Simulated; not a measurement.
## Polymorphs of La₂SiF₂

Theory: DFT PBE, scalar-relativistic, plane waves, PAW. All cells share a 420 eV cutoff and Γ-centred k meshes spaced at most about 0.3 Å⁻¹ (about 0.25 or finer for metals, 2π included). No spin polarisation.

Formation energies are uncorrected and refer to the elements' standard structures at the same level (F₂ as a molecule).

Temperature and zero-point effects are left out. Larger cells and other orderings weren't all tried, so the list isn't exhaustive. No dispersion correction is applied, so the spacing and binding between layers, chains or molecules are poorly described (P6/mmm at 42.6 Å³/atom), and this can change margins and order among such cells.

Invented guesses were relaxed alike, and ends that match in structure were merged. ΔE counts from the first row. Coordination counts F atoms around La and Si (those within 1.25 times the shortest such distance or 1.15 times the sum of covalent radii; the shortest distance is added where it is long for a bond). The ends were matched against large subsets of the Crystallography Open Database and the Materials Project, so a missing match doesn't prove that a structure is unreported.

```csv
#,reached from,type and space group,atoms,Å³/atom,coordination,ΔE (meV/atom),gap on mesh (eV),in databases
1,"Pr2SbO2 type (C2/m), changed on relaxing",I4/mmm (No. 139),5,20.4,"La 4, Si 8 from 3.9 Å",0,0.00,no match
2,CeMg2Si2 type (P4/mmm),P4/mmm (No. 123),5,20.3,"La 4, Si 8 from 4.0 Å",90,0.00,no match
3,Na2HgO2 type (I4/mmm),I4/mmm (No. 139),5,18.9,"La 5, Si 2 from 3.3 Å",215,0.00,no match
4,random cell,P4/mmm (No. 123),5,34.2,"La 2, Si 8 from 3.8 Å",633,0.00,no match
5,random cell,P6/mmm (No. 191),5,28.2,"La 2, Si 6 from 3.5 Å",1116,0.00,no match
6,random cell,P6/mmm (No. 191),5,42.6,"La 6 from 3.6 Å, Si 2",1501,0.00,no match
```

The lowest: Space group I4/mmm (No. 139), tetragonal, a = 3.886 Å, c = 13.529 Å. Around La lie 4 F at 2.56 Å and 4 Si at 3.24 Å; Si has 8 La at 3.24 Å; F has 4 La at 2.56 Å and 4 F at 2.75 Å. Its energy over the elements is −2.44 eV/atom. A negative formation energy is needed for stability but isn't enough: competing phases decide. An observed structure of this formula, if there is one, may be missing.

```
La Si F
1.0
    -1.94280    1.94280    6.76448
     1.94280   -1.94280    6.76448
     1.94280    1.94280   -6.76448
La Si F
2 1 2
Cartesian
  0.0000 0.0000 5.0481
  0.0000 0.0000 8.4809
  0.0000 0.0000 0.0000
  1.9428 0.0000 3.3822
  0.0000 1.9428 3.3822
```

The second: Space group P4/mmm (No. 123), tetragonal, a = 3.798 Å, c = 7.034 Å. Around La lie 4 F at 2.58 Å and 4 Si at 3.21 Å; around Si lie 8 La at 3.21 Å; F has 4 La at 2.58 Å and 4 F at 2.69 Å. The shortest distance is 2.56 Å (La–F) in the first and 2.58 Å (La–F) in the second. Cells relaxed within their symmetry can be saddle points.

Space group P4/mmm (No. 123). a = 3.798 Å, b = 3.798 Å, c = 7.034 Å, α = 90.00°, β = 90.00°, γ = 90.00°
```json
{"atom": "La", "site": "2h", "symmetry": "4mm", "x": "0.5000", "y": "0.5000", "z": "0.2508"}
{"atom": "Si", "site": "1a", "symmetry": "4/mmm", "x": "0.0000", "y": "0.0000", "z": "0.0000"}
{"atom": "F", "site": "2e", "symmetry": "mmm.", "x": "0.0000", "y": "0.5000", "z": "0.5000"}
```

Some candidate types were left out of the draw beforehand, so a known form may be missing.
